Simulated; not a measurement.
The calculation used DFT PBE, scalar-relativistic, plane waves, PAW. All cells share a 420 eV cutoff and Γ-centred k meshes spaced about 0.3 Å⁻¹ or finer (0.25 for metals, 2π included). No spin polarisation.

Relaxed structures of Mg2GeN3, with energies over the first row. Coordination counts N atoms around Ge and Mg (those within 1.25 times the shortest such distance or 1.15 times the sum of covalent radii, 1.27 where that leaves under three).

```json
{"#": "1", "form": "Cmc2_1", "sites": "Mg 8b; Ge 4a; N 8b, 4a", "V (Å³/atom)": "12.5", "coordination": "Mg 4, Ge 4", "ΔE (meV/atom)": "0"}
{"#": "2", "form": "C2/m", "sites": "Mg 2c, 4h, 2b; Ge 4g; N 8j, 4i", "V (Å³/atom)": "10.0", "coordination": "Mg 6, Ge 6", "ΔE (meV/atom)": "103"}
{"#": "3", "form": "P-3m1", "sites": "Mg 2d; Ge 1a; N 2d, 1b", "V (Å³/atom)": "10.1", "coordination": "Mg 6, Ge 6", "ΔE (meV/atom)": "118"}
```

A further structure, relaxed alike:

```cif
data_structure
_symmetry_space_group_name_H-M 'Imm2'
_symmetry_Int_Tables_number 44
_cell_length_a 3.0294
_cell_length_b 9.9480
_cell_length_c 4.9913
_cell_angle_alpha 90.000
_cell_angle_beta 90.000
_cell_angle_gamma 90.000
_cell_volume 150.42
loop_
_atom_site_label
_atom_site_type_symbol
_atom_site_symmetry_multiplicity
_atom_site_Wyckoff_symbol
_atom_site_fract_x
_atom_site_fract_y
_atom_site_fract_z
_atom_site_occupancy
Mg1 Mg 4 d 0.50000 0.16447 0.51179 1
Ge1 Ge 2 a 0.00000 0.00000 0.00775 1
N1 N 4 d 0.50000 0.34488 0.72028 1
N2 N 2 b 0.50000 0.00000 0.77811 1
```

Task: Place it among the others.

Result: It falls between rows 1 and 2, 27 meV/atom above row 1, with space group Imm2 (No. 44) and 12.5 Å³/atom. Counting N atoms around Ge and Mg, this cell and row 1 both have Mg 4, Ge 4. Mg is surrounded by 4 N at 2.07–2.11 Å; Ge has 4 N at 1.87–1.90 Å; N on a site of symmetry m has 1 Ge at 1.87 Å and 3 Mg at 2.07–2.10 Å; N on a site of symmetry mm2 is surrounded by 2 Ge at 1.90 Å and 2 Mg at 2.11 Å.

For metals, differences of a few meV/atom aren't resolved. In Imm2, P-3m1 an odd number of electrons in the primitive cell allows no gap without spin; a larger cell or a magnetic state could open one. A magnetic state wasn't ruled out in cells without spin, among them P-3m1. With atoms moved at random, row 1 and the further cell came back. Row 2 and row 3 had no clear such test and can be saddle points.

Wall-clock times, where recorded: PBE cell relaxation (4 runs, 6 to 12 atoms), 14 s to 3.1 min each on one thread; PBE phonon run, 8.3 min on 3 threads. They ran on Intel Xeon 6975P-C (Granite Rapids). Launch command of the longest: `dft run input.yaml --threads 3 --pin off --max-ram 7680MiB --backend cpu --events-out ev --progress --plain --runs-dir out`. The times give a sense of scale, and aren't a controlled comparison. The hosts were shared, and the program was a development build.
